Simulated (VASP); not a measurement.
# NaF: relaxation of the atoms with PBE

The system is NaF, a slab with vacuum.

```
Na F
1.0
     3.31906    0.00000    0.00000
     0.00000    3.31906    0.00000
     0.00000    0.00000   12.04079
Na F
4 4
Direct
  0.00000 0.00000 0.20763
  0.50000 0.50000 0.40254
  0.00000 0.00000 0.59746
  0.50000 0.50000 0.79237
  0.50000 0.50000 0.20763
  0.00000 0.00000 0.40254
  0.50000 0.50000 0.59746
  0.00000 0.00000 0.79237
```

The cell was built by a generator and needn't be a form met in nature.

- Program: VASP 6.6.1
- Task: relaxation of the atoms
- Functional: PBE
- Potentials or basis: VASP PAW PBE potentials, release 64 (Na_pv, F)
- Cutoff: 520 eV
- k mesh: 8 × 8 × 1
- Occupations: gaussian, width 0.03 eV
- Spin: no spin polarisation
- Dipole correction: yes
- Further INCAR settings: ALGO = Normal; EDIFF = 1e-07; IBRION = 2; EDIFFG = -0.01; NSW = 90

```yaml
Energy_gained_by_relaxing: 0.3 meV/atom
Ionic_steps: 5
Largest_force_after_relaxing: 0.009 eV/Å
Band_gap_on_the_k_mesh: 5.25 eV, direct
```

Forces on the atoms (eV/Å):
```
Na   0.000  0.000 -0.009
Na   0.000  0.000  0.003
Na   0.000  0.000 -0.003
Na   0.000  0.000  0.009
F    0.000  0.000 -0.006
F    0.000  0.000 -0.009
F    0.000  0.000  0.009
F    0.000  0.000  0.006
```

The path:
```tsv
step	energy change (eV)	largest force (eV/Å)	pressure (GPa)
1	0.0000	0.0909	-0.93
2	-0.0011	0.0626	-0.94
3	-0.0020	0.0243	-0.94
4	-0.0021	0.0156	-0.94
5	-0.0022	0.0094	-0.96
```

Final structure:
```
CELL_PARAMETERS angstrom
3.31906 0.00000 0.00000
0.00000 3.31906 0.00000
0.00000 0.00000 12.04079
ATOMIC_POSITIONS crystal
Na 0.00000 0.00000 0.20842
Na 0.50000 0.50000 0.40207
Na 0.00000 0.00000 0.59793
Na 0.50000 0.50000 0.79158
F 0.50000 0.50000 0.20631
F 0.00000 0.00000 0.40261
F 0.50000 0.50000 0.59739
F 0.00000 0.00000 0.79369
```

Levels at points of the mesh, in eV from the valence-band top:
| k point | band 25 | band 26 | band 27 | band 28 | band 29 | band 30 | band 31 | band 32 |
| --- | --- | --- | --- | --- | --- | --- | --- | --- |
| (0.00, 0.00, 0.00) | -0.03 | -0.03 | 0.00 | 0.00 | 5.25 | 7.01 | 7.10 | 10.09 |
| (0.50, 0.00, 0.00) | -0.20 | -0.20 | -0.09 | -0.09 | 8.73 | 8.73 | 10.23 | 10.23 |
| (0.50, 0.50, 0.00) | -0.47 | -0.47 | -0.16 | -0.16 | 11.61 | 11.61 | 11.83 | 11.83 |

Wall time 3.4 min on 2 MPI ranks on Intel(R) Xeon(R) Platinum 8175M CPU @ 2.50GHz (Skylake/Cascade Lake), on a shared host, peak memory 0.26 GiB a rank.

A hybrid or GW would open this gap; PBE tends to underestimate it.
